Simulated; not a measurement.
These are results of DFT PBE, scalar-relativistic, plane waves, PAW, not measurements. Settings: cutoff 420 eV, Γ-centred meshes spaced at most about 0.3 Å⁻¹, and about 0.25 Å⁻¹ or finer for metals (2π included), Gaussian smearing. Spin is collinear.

Each guess is relaxed in cell and atoms at zero pressure, on a coarse mesh first where it starts far from rest and then on a converged one. The steps can't lower the symmetry of the start, but it can rise. Energies are static (0 K, no zero-point motion).

Two unrelaxed guesses for RuBrF3:

Guess 1. (collinear spin from parallel moments)

```cif
data_structure
_symmetry_space_group_name_H-M 'Pm-3m'
_symmetry_Int_Tables_number 221
_cell_length_a 4.4135
_cell_length_b 4.4135
_cell_length_c 4.4135
_cell_angle_alpha 90.000
_cell_angle_beta 90.000
_cell_angle_gamma 90.000
_cell_volume 85.97
loop_
_atom_site_label
_atom_site_type_symbol
_atom_site_symmetry_multiplicity
_atom_site_Wyckoff_symbol
_atom_site_fract_x
_atom_site_fract_y
_atom_site_fract_z
_atom_site_occupancy
Ru1 Ru 1 a 0.00000 0.00000 0.00000 1
Br1 Br 1 b 0.50000 0.50000 0.50000 1
F1 F 3 c 0.50000 0.50000 0.00000 1
```

Guess 2. (collinear spin from parallel moments)

```cif
data_structure
_symmetry_space_group_name_H-M 'Pm-3m'
_symmetry_Int_Tables_number 221
_cell_length_a 4.1011
_cell_length_b 4.1011
_cell_length_c 4.1011
_cell_angle_alpha 90.000
_cell_angle_beta 90.000
_cell_angle_gamma 90.000
_cell_volume 68.98
loop_
_atom_site_label
_atom_site_type_symbol
_atom_site_symmetry_multiplicity
_atom_site_Wyckoff_symbol
_atom_site_fract_x
_atom_site_fract_y
_atom_site_fract_z
_atom_site_occupancy
Ru1 Ru 1 b 0.50000 0.50000 0.50000 1
Br1 Br 1 a 0.00000 0.00000 0.00000 1
F1 F 3 c 0.00000 0.50000 0.50000 1
```

Problem. Which guess leads to the lower structure, and by how much?

Solution. Guess 2 ends lower, by 1.11 eV/atom. Guess 1: Pm-3m at 17.2 Å³/atom → Pm-3m (cubic perovskite type) at 18.9 Å³/atom; Guess 2: Pm-3m at 13.8 Å³/atom → Pm-3m (cubic perovskite type) at 14.7 Å³/atom. The shortest distance is 2.28 Å (Br–F) in the end of guess 1 and 2.10 Å (Ru–F) in the end of guess 2. End of guess 1. Conventional cell: a = 4.556 Å. Ru has 12 F at 3.22 Å (long against covalent radii, as for large ions); Br has 6 F at 2.28 Å; F has 2 Br at 2.28 Å, 4 Ru at 3.22 Å and 8 F at 3.22 Å. End of guess 2. Conventional cell: a = 4.191 Å. Ru has 6 F at 2.10 Å; Br is surrounded by 12 F at 2.96 Å (long against covalent radii, as for large ions); around F lie 2 Ru at 2.10 Å, 4 Br at 2.96 Å and 8 F at 2.96 Å.

Ends held by symmetry can be saddle points. The magnetic state reached may not be the lowest. Some structure types and database cells were kept out of the candidates from the start, so a known form may be missing.
